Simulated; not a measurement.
Method: DFT PBE, scalar-relativistic, plane waves, PAW. Settings: cutoff 420 eV, Γ-centred meshes spaced at most about 0.3 Å⁻¹, and about 0.25 Å⁻¹ or finer for metals (2π included), Gaussian smearing. No spin polarisation.

Each guess is relaxed in cell and atoms at zero pressure, on a coarse mesh first where it starts far from rest and then on a converged one. The steps can't lower the symmetry of the start, but it can rise. Energies are static (0 K, no zero-point motion).

Two unrelaxed guesses for InGaP₂:

A.

```yaml
crystal:
  lattice:
    - [3.90362, 0.00000, 0.00000]
    - [0.00000, 3.90362, 0.00000]
    - [0.00000, 0.00000, 5.52055]
  atoms:
    - { symbol: In, position: [0.00000, 0.00000, 0.00000] }
    - { symbol: Ga, position: [0.50000, 0.50000, 0.50000] }
    - { symbol: P, position: [0.00000, 0.00000, 0.50000] }
    - { symbol: P, position: [0.50000, 0.50000, 0.00000] }
```

B.

```yaml
crystal:
  lattice:
    - [3.90362, 0.00000, 0.00000]
    - [0.00000, 3.90362, 0.00000]
    - [0.00000, 0.00000, 5.52055]
  atoms:
    - { symbol: In, position: [0.50000, 0.50000, 0.50000] }
    - { symbol: Ga, position: [0.00000, 0.00000, 0.00000] }
    - { symbol: P, position: [0.50000, 0.00000, 0.75000] }
    - { symbol: P, position: [0.00000, 0.50000, 0.25000] }
```

Question: Where do they end, and which end is lower?

Answer: B ends lower, by 0.35 eV/atom. A: P4/mmm at 21.0 Å³/atom → P4/mmm at 19.4 Å³/atom; B: P-4m2 at 21.0 Å³/atom → P-4m2 at 23.6 Å³/atom. Counting P atoms around Ga and In (those within 1.25 times the shortest such distance or 1.15 times the sum of covalent radii), the end of A has In 6, Ga 6 and the end of B has In 4, Ga 4. End of A. Conventional cell: a = 3.804 Å, c = 5.362 Å. Around In lie 6 P at 2.68–2.69 Å; Ga has 6 P at 2.68–2.69 Å; P on its first site has 2 In at 2.68 Å and 4 Ga at 2.69 Å; 1 more site not described. End of B. Conventional cell: a = 4.042 Å, c = 5.766 Å. In is surrounded by 4 P at 2.55 Å; Ga is surrounded by 4 P at 2.41 Å; P has 2 Ga at 2.41 Å and 2 In at 2.55 Å.

Ends held by symmetry can be saddle points.
